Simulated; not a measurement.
# TiZn (element-swapped structure): how the settings move a single-point run, part 2 of 2

How sensitive is a single-point run of TiZn (element-swapped structure) to its settings? A reference run comes first, then four runs with altered input.

unnamed code; reference level DFT r2SCAN, plane waves, PAW, scalar-relativistic, no spin polarisation.

### 4 Changing settings: scf.algorithm direct_min, pseudopotentials.source jth

The input, input.yaml:

```yaml
crystal:
  lattice:
    - [3.079373, 0.0, 0.0]
    - [0.0, 3.079373, 0.0]
    - [0.0, 0.0, 3.079373]
  atoms:
    - { symbol: Zn, position: [0.5, 0.5, 0.5] }
    - { symbol: Ti, position: [0.0, 0.0, 0.0] }
  symmetry: { tolerance: 0.0003 }
kpoints:
  mp_grid: { grid: [6, 6, 6], shift: [0, 0, 0] }
magnetization:
  spin_polarized: false
scf:
  occupations: { method: gaussian, width: 0.0318 }
  algorithm: direct_min
hamiltonian:
  pseudopotentials: { kind: paw, source: jth }
  xc: r2scan
basis:
  ecutwfc: 500
output:
  forces: true
  stress: true
  eigenvalues: true
```

On the command line:

```console
dft run input.yaml --threads 1 --pin off --max-ram 2560MiB --backend cpu --events-out ev --progress --plain --runs-dir out
```

Log:

```text
Warning: basis.ecutwfc = 500 eV is below the records' recommended 1230 eV, and the density's cutoff is lower with it unless basis.ecutrho_ratio is high enough to keep the records' density cutoff: compare with a run at a higher cutoff
Warning: <dir> the checks of this Zn dataset prove no rule for summing its radial tables, as where they were carried onto another mesh than they were made on, and Gregory's rule is taken, under which a leading mesh point left out moves its sums only by what lay on the interval it spanned. That does not make them correct, and they differ from Quantum ESPRESSO's on this file; a re-export a fraction of a mesh step off can move them. hamiltonian.pseudopotentials.radial_quadrature: simpson_from_first_knot sums it by `pw.x`'s rule; on a PAW file no value gives `pw.x`'s numbers. What more to know: hamiltonian.pseudopotentials.radial_quadrature, in the input reference
Warning: <dir> the checks of this Ti dataset prove no rule for summing its radial tables, as where they were carried onto another mesh than they were made on, and Gregory's rule is taken, under which a leading mesh point left out moves its sums only by what lay on the interval it spanned. That does not make them correct, and they differ from Quantum ESPRESSO's on this file; a re-export a fraction of a mesh step off can move them. hamiltonian.pseudopotentials.radial_quadrature: simpson_from_first_knot sums it by `pw.x`'s rule; on a PAW file no value gives `pw.x`'s numbers. What more to know: hamiltonian.pseudopotentials.radial_quadrature, in the input reference
Warning: RAYON_NUM_THREADS=1 ignored (pool sized by the plan → 1); use --threads N
Engine: dft, aarch64-unknown-linux-gnu
Pseudopotentials: kind: paw
Pseudopotential: Zn, paw, valence charge 12, recommended cutoff 1080 eV (normal), Zn.paw
Pseudopotential: Ti, paw, valence charge 12, recommended cutoff 1230 eV (normal), Ti.paw
Functional definition: r2SCAN
  parameter k0 = 0.174
  parameter k1 = 0.065
  parameter a1 = 4.9479
  exchange = r2scan_x(k0 = k0, k1 = k1, a1 = a1)
  correlation = r2scan_c
Crystal: 2 atoms, lattice volume = 29.200 Å³
Basis set: ecut = 500 eV, 739 PW (Γ), exchange–correlation on 120×120×120 points (64 copies of the dense FFT grid, shifted against one another)
Bands: 16, of which v1, the nominal top of the filled ones, is band 12 counted from 1 (11 counted from 0)
Symmetry: 48 space group operations
Space group: Pm-3m (ITA 221), of the structure as read, at distance tolerance 9.2e-4 Å
k-points: 20 of 216
Non-local potential: Zn, projectors of the file, l = 0: 2, l = 1: 2, l = 2: 2
Non-local potential: Ti, projectors of the file, l = 0: 2, l = 1: 2, l = 2: 2
PAW form: soft (Blöchl's): semilocal exchange-correlation on the pseudo side does not see the compensation charge
PAW frozen core: Zn, regenerated for the run's functional (the file was generated under x = pbe(κ = 0.804, μ = 0.2195149727645171), c = pbe(β = 0.06672455060314922))
PAW frozen core: Ti, regenerated for the run's functional (the file was generated under x = pbe(κ = 0.804, μ = 0.2195149727645171), c = pbe(β = 0.06672455060314922))
PAW one-centre angular grid: Zn, 590 points (default); XC on 160 Gauss nodes
PAW one-centre angular grid: Ti, 590 points (default); XC on 160 Gauss nodes
Initial density: superposition of atomic densities (chi_scale 0.1, normalization cell, long waves kept (reshape's long-wave potential 0.00 eV rms))
Initial wavefunctions: pseudopotential atomic-orbital guess
Functional: x = r2scan, c = r2scan; τ floored in thin density (d = 2e-4 eV/Å³)
iter 1 solved again at ethr=1.93e-2 eV; its pass at ethr=1.00e-1 eV (dr2=4.64e0 eV) is discarded
SCF iter   1: F=—  HF=-5829.928500 eV  |F-HF|=—  |Δ(HF+E_count)|=         —  Δρ=1.14e-1  dr2=4.65e0  dr2_τ=7.57e-2  ethr=1.93e-2  ⟨swp⟩=2.2  Hψ=1834  notcnv=0
preconditioner: auto → none  [insulator: Δε(μ)=0.245 eV  Ē_g=8.858 eV  σ=0.032 eV  W_gap=0.75  n_scr=6 (ndim 8)  ℏωp=27.5 eV  f_vac=0.000  D(μ)=1.57/eV (n_scr^D=18)  ε∞_Penn≈10.6]
SCF iter   2: F=—  HF=-5829.809721 eV  |F-HF|=—  |Δ(HF+E_count)|=   1.19e-1  Δρ=1.18e-1  dr2=4.37e0  dr2_τ=8.67e-2  ethr=1.93e-2  ⟨swp⟩=4.1  Hψ=1072  notcnv=0
iter 3 solved again at ethr=5.03e-4 eV; its pass at ethr=1.82e-2 eV (dr2=1.21e-1 eV) is discarded
SCF iter   3: F=—  HF=-5828.737111 eV  |F-HF|=—  |Δ(HF+E_count)|=    1.07e0  Δρ=2.51e-2  dr2=1.49e-1  dr2_τ=1.73e-3  ethr=5.03e-4  ⟨swp⟩=3.3  Hψ=1481  notcnv=0
eigensolver tolerance schedule calibrated: the retry pair's looser diagonalisation under-reported the residual by θ = 0.19 (0.12/decade); ethr = c·dr2/N_el runs at the constant in force after the calibration composes with the one it found (an armed cap, an earlier calibration), c = 6.6e-2
SCF iter   4: F=—  HF=-5828.658270 eV  |F-HF|=—  |Δ(HF+E_count)|=   7.88e-2  Δρ=6.18e-3  dr2=1.34e-2  dr2_τ=2.63e-4  ethr=4.09e-4  ⟨swp⟩=3.4  Hψ=745  notcnv=0
SCF iter   5: F=—  HF=-5828.655071 eV  |F-HF|=—  |Δ(HF+E_count)|=   3.20e-3  Δρ=3.24e-4  dr2=2.69e-5  dr2_τ=5.54e-6  ethr=3.67e-5  ⟨swp⟩=4.3  Hψ=791  notcnv=0
SCF iter   6: F=—  HF=-5828.655151 eV  |F-HF|=—  |Δ(HF+E_count)|=   8.01e-5  Δρ=8.05e-5  dr2=7.59e-7  dr2_τ=3.04e-8  ethr=7.36e-8  ⟨swp⟩=5.6  Hψ=1121  notcnv=0
SCF iter   7: F=—  HF=-5828.655152 eV  |F-HF|=—  |Δ(HF+E_count)|=   1.02e-7  Δρ=1.58e-5  dr2=5.72e-8  dr2_τ=2.40e-9  ethr=2.08e-9  ⟨swp⟩=3.9  Hψ=816  notcnv=0
SCF iter   8: F=-5828.655152 eV  HF=-5828.655152 eV  |F-HF|=1.24e-9  |Δ(HF+E_count)|=   2.51e-8  Δρ=2.06e-6  dr2=6.55e-10  dr2_τ=1.77e-11  ethr=1.56e-10  ⟨swp⟩=3.4  Hψ=630  notcnv=0
SCF 1 converged in 8 iterations: F = -5828.655152 eV  dr2 = 6.55e-10
  Residual-converged pass: ⟨swp⟩=4.0  Hψ=919  notcnv=0  max |occ|·‖R‖ = 6.6e-6 eV (tolerance 6.7e-6 eV)  dr2=7.25e-10  dr2_τ=9.66e-12  dr2_onsite=7.53e-10  max |Δocc| = 1.1e-18
SCF converged after 8 iterations
Stability not checked: this state was not tested for a lower state beside it, because a direct minimisation reached the state, and no test of it is asked (direct_minimisation; see scf.lower_state_search)
Free energy (F): -5828.655152 eV
Harris-Foulkes:  -5828.655152 eV  (|F-HF|=1.24e-9)
Internal energy: -5828.654358 eV  (E = F + TS)
E sigma→0 (E₀):  -5828.654755 eV
Entropy (-TS):   -0.000794 eV (-0.397 meV/atom)
Fermi energy:    14.635799 eV
--- Per-component energies (eV) ---
  E_band       = -63.144211
  E_kinetic    = 388.720219
  E_local      = -2225.941628  (includes V_loc(G=0)·N_el)
  E_nonlocal   = 623.443587
  E_hartree    = 645.583407
  E_xc         = -128.000880
  E_vxc        = -168.098411  (∫ρ·V_xc dr)
  E_paw        = -2681.494728  (= ΣΔE_a)
  E_vpaw       = 16.701025  (= ΣTr[D̂ρ^β])
  E_aug_tail   = -0.000671  (compensation charges beyond the density's cutoff)
  E_vtau       = 10.865512  (kinetic-family band-sum trace: ∫τ·v_τ [+ j·A + Jᵃ·Aᵃ] dr)
  E_ewald      = -2450.540644
  E_core_change = -0.423020  (= ΣΔE_core)
  E_smearing   = -0.000794  (= −TS)
  E_closure    = 0.000000  (closes the sum)
  Σ components = -5828.655152   (vs F -5828.655152, Δ=0.00e0)
--- Forces (eV/Å), atoms counted from 1 ---
  atom   1  Zn     0.00000000    -0.00000000    -0.00000000
  atom   2  Ti    -0.00000000     0.00000000     0.00000000
  max |Σ_I F_I| component: 6.80e-29 eV/Å
--- Stress (GPa, compression-positive) ---
        6.061534       0.000000      -0.000000
       -0.000000       6.061534       0.000000
        0.000000       0.000000       6.061534
  P = ⅓ Tr σ = 6.0615 GPa (60.615 kbar)
--- Band table (eV; the first three rows and the last of 20) ---
  k-point 0: bands = ["-44.5813", "-19.6707", "-19.6707", "-19.6707", "5.4479", "6.8687", "6.8687", "7.4846", "7.4846", "7.4846", "14.0589", "14.0589", "17.2619", "17.2619", "17.2619", "21.6551"]
  k-point 1: bands = ["-44.5756", "-19.7316", "-19.6658", "-19.6658", "5.9536", "6.9180", "6.9845", "7.4556", "7.4556", "7.4985", "13.9221", "14.0895", "16.6484", "16.6484", "17.2558", "19.7536"]
  k-point 2: bands = ["-44.5642", "-19.8517", "-19.6559", "-19.6559", "6.9057", "7.0184", "7.3986", "7.3986", "7.5264", "7.7326", "12.5269", "14.1557", "15.7884", "15.7884", "17.2435", "18.3633"]
  k-point 19: bands = ["-44.5156", "-19.8477", "-19.8477", "-19.8477", "7.1142", "7.1142", "7.1142", "7.7481", "7.7481", "12.1601", "12.1601", "12.1601", "17.2783", "17.9423", "17.9423", "20.8506"]
```

Run time: 6.3 s. Hardware: 1 thread of Arm Neoverse V2, shared host; peak memory 0.37 GiB.

A change of potentials puts the total energy on another scale; the pressure goes from 5.6 to 6.1 GPa. The cutoff is far under what these potentials recommend, so these values carry a basis error that can be large.

### 5 Changed: mp_grid.grid [8, 8, 8]

The input, input.yaml:

```yaml
crystal:
  lattice:
    - [3.079373, 0.0, 0.0]
    - [0.0, 3.079373, 0.0]
    - [0.0, 0.0, 3.079373]
  atoms:
    - { symbol: Zn, position: [0.5, 0.5, 0.5] }
    - { symbol: Ti, position: [0.0, 0.0, 0.0] }
  symmetry: { tolerance: 0.0003 }
kpoints:
  mp_grid: { grid: [8, 8, 8], shift: [0, 0, 0] }
magnetization:
  spin_polarized: false
scf:
  occupations: { method: gaussian, width: 0.0318 }
hamiltonian:
  pseudopotentials: { kind: paw }
  xc: r2scan
basis:
  ecutwfc: 500
output:
  forces: true
  stress: true
  eigenvalues: true
```

On the command line:

```console
dft run input.yaml --threads 1 --pin off --max-ram 2560MiB --backend cpu --events-out ev --progress --plain --runs-dir out
```

Log:

```text
Warning: RAYON_NUM_THREADS=1 ignored (pool sized by the plan → 1); use --threads N
Engine: dft, aarch64-unknown-linux-gnu
Pseudopotentials: kind: paw
Pseudopotential: Zn, paw, valence charge 12, recommended cutoff 500 eV (meta_gga), Zn.paw
Pseudopotential: Ti, paw, valence charge 12, recommended cutoff 500 eV (meta_gga), Ti.paw
Functional definition: r2SCAN
  parameter k0 = 0.174
  parameter k1 = 0.065
  parameter a1 = 4.9479
  exchange = r2scan_x(k0 = k0, k1 = k1, a1 = a1)
  correlation = r2scan_c
Crystal: 2 atoms, lattice volume = 29.200 Å³
Basis set: ecut = 500 eV, 739 PW (Γ), exchange–correlation on 96×96×96 points (64 copies of the dense FFT grid, shifted against one another)
Bands: 16, of which v1, the nominal top of the filled ones, is band 12 counted from 1 (11 counted from 0)
Symmetry: 48 space group operations
Space group: Pm-3m (ITA 221), of the structure as read, at distance tolerance 9.2e-4 Å
k-points: 35 of 512
Non-local potential: Zn, projectors of the file, l = 0: 2, l = 1: 2, l = 2: 3, l = 3: 1
Non-local potential: Ti, projectors of the file, l = 0: 3, l = 1: 2, l = 2: 3, l = 3: 1
PAW form: soft (Blöchl's): semilocal exchange-correlation on the pseudo side does not see the compensation charge
PAW frozen core: Zn, regenerated for the run's functional (the file was generated under x = pbe(κ = 0.804, μ = 0.2195149727645171), c = pbe(β = 0.06672455060314922))
PAW frozen core: Ti, regenerated for the run's functional (the file was generated under x = pbe(κ = 0.804, μ = 0.2195149727645171), c = pbe(β = 0.06672455060314922))
PAW one-centre angular grid: Zn, 590 points (default); XC on 261 of its mesh's 2673 points in the sphere
PAW one-centre angular grid: Ti, 590 points (default); XC on 160 Gauss nodes
Initial density: superposition of atomic densities (neutral atoms: chi_scale 0, normalization atom), corrected by the library's trained network
Initial wavefunctions: pseudopotential atomic-orbital guess
Functional: x = r2scan, c = r2scan; τ floored in thin density (d = 2e-4 eV/Å³)
SCF iter   1: F=—  HF=-5830.504150 eV  |F-HF|=—  |Δ(HF+E_count)|=         —  Δρ=2.63e-2  dr2=1.88e-1  dr2_τ=1.15e-2  ethr=1.77e-3  ⟨swp⟩=5.9  Hψ=2914  notcnv=0
preconditioner: auto → none  [metal: Δε(μ)=0.032 eV  Ē_g=8.398 eV  σ=0.032 eV  W_gap=0.48  n_scr=6 (ndim 8)  ℏωp=27.5 eV  f_vac=0.000  D(μ)=1.33/eV (n_scr^D=6)  sad-step TF]
SCF iter   2: F=—  HF=-5830.498849 eV  |F-HF|=—  |Δ(HF+E_count)|=   5.30e-3  Δρ=5.37e-3  dr2=2.85e-3  dr2_τ=1.85e-3  ethr=7.85e-4  ⟨swp⟩=2.1  Hψ=1255  notcnv=0
SCF iter   3: F=—  HF=-5830.495428 eV  |F-HF|=—  |Δ(HF+E_count)|=   3.42e-3  Δρ=4.53e-3  dr2=2.90e-3  dr2_τ=3.09e-4  ethr=1.19e-5  ⟨swp⟩=2.1  Hψ=1072  notcnv=0
SCF iter   4: F=—  HF=-5830.495548 eV  |F-HF|=—  |Δ(HF+E_count)|=   1.21e-4  Δρ=1.81e-3  dr2=3.47e-4  dr2_τ=5.58e-5  ethr=1.19e-5  ⟨swp⟩=2.0  Hψ=1036  notcnv=0
SCF iter   5: F=—  HF=-5830.495803 eV  |F-HF|=—  |Δ(HF+E_count)|=   2.55e-4  Δρ=6.27e-4  dr2=3.83e-5  dr2_τ=3.10e-6  ethr=1.45e-6  ⟨swp⟩=2.0  Hψ=834  notcnv=0
SCF iter   6: F=—  HF=-5830.495845 eV  |F-HF|=—  |Δ(HF+E_count)|=   4.13e-5  Δρ=9.82e-5  dr2=1.25e-6  dr2_τ=1.17e-7  ethr=1.60e-7  ⟨swp⟩=2.6  Hψ=955  notcnv=0
SCF iter   7: F=-5830.495845 eV  HF=-5830.495845 eV  |F-HF|=5.19e-8  |Δ(HF+E_count)|=   6.18e-7  Δρ=1.58e-5  dr2=7.39e-8  dr2_τ=2.78e-9  ethr=4.17e-10  ⟨swp⟩=3.3  Hψ=2486  notcnv=0
SCF 1 converged in 7 iterations: F = -5830.495845 eV  dr2 = 7.39e-8
SCF converged after 7 iterations
Free energy (F): -5830.495845 eV
Harris-Foulkes:  -5830.495845 eV  (|F-HF|=5.19e-8)
Internal energy: -5830.495507 eV  (E = F + TS)
E sigma→0 (E₀):  -5830.495676 eV
Entropy (-TS):   -0.000338 eV (-0.169 meV/atom)
Fermi energy:    13.746979 eV
--- Per-component energies (eV) ---
  E_band       = -87.197928
  E_kinetic    = 405.220926
  E_local      = -2212.466592  (includes V_loc(G=0)·N_el)
  E_nonlocal   = 617.422644
  E_hartree    = 928.865539
  E_xc         = -219.734505
  E_vxc        = -190.885236  (∫ρ·V_xc dr)
  E_paw        = -2898.826858  (= ΣΔE_a)
  E_vpaw       = -576.842750  (= ΣTr[D̂ρ^β])
  E_aug_tail   = 0.000059  (compensation charges beyond the density's cutoff)
  E_vtau       = 12.622718  (kinetic-family band-sum trace: ∫τ·v_τ [+ j·A + Jᵃ·Aᵃ] dr)
  E_ewald      = -2450.540644
  E_core_change = -0.436076  (= ΣΔE_core)
  E_smearing   = -0.000338  (= −TS)
  E_closure    = -0.000000  (closes the sum)
  Σ components = -5830.495845   (vs F -5830.495845, Δ=0.00e0)
--- Forces (eV/Å), atoms counted from 1 ---
  atom   1  Zn     0.00000000    -0.00000000    -0.00000000
  atom   2  Ti    -0.00000000     0.00000000     0.00000000
  max |Σ_I F_I| component: 4.08e-30 eV/Å
--- Stress (GPa, compression-positive) ---
        5.512200       0.000000      -0.000000
        0.000000       5.512200       0.000000
        0.000000       0.000000       5.512200
  P = ⅓ Tr σ = 5.5122 GPa (55.122 kbar)
--- Band table (eV; the first three rows and the last of 35) ---
  k-point 0: bands = ["-45.5582", "-20.6525", "-20.6525", "-20.6525", "4.4459", "5.8536", "5.8536", "6.4636", "6.4636", "6.4636", "13.0578", "13.0578", "16.2779", "16.2779", "16.2779", "20.6391"]
  k-point 1: bands = ["-45.5548", "-20.6883", "-20.6496", "-20.6496", "4.7340", "5.8821", "5.9175", "6.4467", "6.4467", "6.4716", "13.0058", "13.0759", "15.8929", "15.8929", "16.2744", "19.3748"]
  k-point 2: bands = ["-45.5466", "-20.7739", "-20.6426", "-20.6426", "5.4978", "5.9519", "6.1550", "6.4062", "6.4062", "6.4910", "12.4594", "13.1220", "15.1931", "15.1931", "16.2659", "17.7665"]
  k-point 34: bands = ["-45.4915", "-20.8299", "-20.8299", "-20.8299", "6.0941", "6.0941", "6.0941", "6.7247", "6.7247", "11.1731", "11.1731", "11.1731", "16.2688", "16.9533", "16.9533", "19.8097"]
```

It took 2.5 s on 1 thread of Arm Neoverse V2, shared host; peak memory 0.36 GiB.

Changing the k-point mesh moves the energy by -1.4 meV/atom. The energy is not variational in the mesh, so the sign tells nothing.

### 6 A run with other settings

The input, input.yaml:

```yaml
crystal:
  lattice:
    - [3.079373, 0.0, 0.0]
    - [0.0, 3.079373, 0.0]
    - [0.0, 0.0, 3.079373]
  atoms:
    - { symbol: Zn, position: [0.5, 0.5, 0.5] }
    - { symbol: Ti, position: [0.0, 0.0, 0.0] }
  symmetry: { tolerance: 0.0003 }
kpoints:
  mp_grid: { grid: [6, 6, 6], shift: [0, 0, 0] }
magnetization:
  spin_polarized: false
scf:
  occupations: { method: gaussian, width: 0.0318 }
  max_iter: 75
hamiltonian:
  pseudopotentials: { kind: paw }
  xc: r2scan
basis:
  ecutwfc: "400 K"
output:
  forces: true
  stress: true
  eigenvalues: true
```

On the command line:

```console
dft run input.yaml --threads 1 --pin off --max-ram 2560MiB --backend cpu --events-out ev --progress --plain --runs-dir out
```

Log:

```text
Error: inconsistent input (basis.ecutwfc, kpoints): the smallest per-k basis holds n_pw = 0 plane waves (k-point 1, counted from 0 among those solved) but the deck needs at least 13 band(s) per channel, and no run solves more bands than the smallest per-k basis has plane waves; raise basis.ecutwfc until the smallest per-k basis, which caps the automatic band count, holds at least 13 plane waves
```

Run time: 0.15 s. Hardware: 1 thread of Arm Neoverse V2, shared host; peak memory 0.09 GiB.

### 7 What went wrong

The run ended at the input check. The line that matters: «inconsistent input (basis.ecutwfc, kpoints): the smallest per-k basis holds n_pw = 0 plane waves (k-point 1, counted from 0 among those solved) but the deck needs at least 13 band(s) per channel ...»

In the input, basis.ecutwfc is 400 K. The unit is at fault. At this value the smallest basis holds 0 plane waves, fewer than the 13 bands to be solved.

The cure: set basis.ecutwfc to 500.

### 8 Side by side

This closing draws on all 2 parts.

```tsv
run	ending	energy change	pressure (GPa)	gap (eV)	force (eV/Å)	cycles	time
reference	converged	0	5.6	0.00	0.00	8	2.4 s
1: symmetry.detect false, chi_scale 0.0, tolerance left out	converged	0.0 meV/atom	5.6	0.00	0.00	9	13 s
2: scf.algorithm direct_min, pseudopotentials.source jth	converged	not comparable	6.1	0.00	0.00	8	6.3 s
3: mp_grid.grid [8, 8, 8]	converged	-1.4 meV/atom	5.5	0.00	0.00	7	2.5 s
4: ecutwfc 400 K	refused	-	-	-	-	-	0.15 s
```

Times don't compare one to one where runs were asked for different outputs or read a saved state (see the inputs); cycles may leave out searches for a lower state.

Residual by cycle in the longest SCF loop of each run; runs are numbered as in the table. The quantity is the density residual dr2, in eV.

```tsv
cycle	reference	run 1	run 2	run 3
1	0.188	1.31	4.65	0.188
2	0.173	0.169	4.37	0.00285
3	0.00169	0.0392	0.149	0.0029
4	0.00156	0.0129	0.0134	3.5e-4
5	1.4e-4	5.8e-4	2.7e-5	3.8e-5
6	5.1e-6	1.4e-4	7.6e-7	1.3e-6
7	1.9e-8	6.4e-7	5.7e-8	7.4e-8
8	6.0e-10	1.6e-8	6.6e-10	-
9	-	1.2e-10	-	-
```

**Reading.** Of the converged runs whose energies compare with the reference's, «mp_grid.grid [8, 8, 8]» moves the energy most (-1.4 meV/atom) and «symmetry.detect false, chi_scale 0.0, tolerance left out» least (0.0 meV/atom). Run 2 ran under the cutoff that the potentials recommend, as the log warns, so basis error is mixed into its values, and swamps them where the cutoff is far short. Of the variants the dearest is «symmetry.detect false, chi_scale 0.0, tolerance left out» (13 s), the cheapest «mp_grid.grid [8, 8, 8]» (2.5 s), on a shared host. 1 of the 4 altered inputs did not end normally.

The reference is no final answer either: it is run without spin, though an odd electron count or open d shells could carry moments; its mesh is coarse for a cell with so small a gap or none; the structure is made up and not relaxed.
